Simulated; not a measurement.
**Structure optimisation: strontium, dhcp**

Level of theory: DFT, revPBE, plane waves (420 eV) with PAW, scalar-relativistic. (PAW data from PBE, frozen cores regenerated.)

k-point mesh 9×9×3, Fermi-Dirac smearing 0.1 eV, no spin polarisation. Cell and atoms relax.

Starting structure:

```xyz
4
Lattice="4.3025 0.0000 0.0000 -2.1513 3.7261 0.0000 0.0000 0.0000 14.0521" Properties=species:S:1:pos:R:3 pbc="T T T"
Sr    0.0000    0.0000    0.0000
Sr    0.0000    0.0000    7.0260
Sr    0.0000    2.4841    3.5130
Sr    2.1513    1.2420   10.5390
```

What cell does the relaxation end in?

P6_3/mmc with a = 4.336 Å, c = 14.193 Å (c/a = 3.274); 57.76 Å³ per atom against 56.32 at the start (2.6 %).

How much energy does the relaxation gain?

1.3 meV per atom.

Cost: the revPBE relaxation behind this (4 atoms in its input) took 16 s (wall time) on 2 threads of Arm Neoverse V1. The host was shared, and the program was a development build.
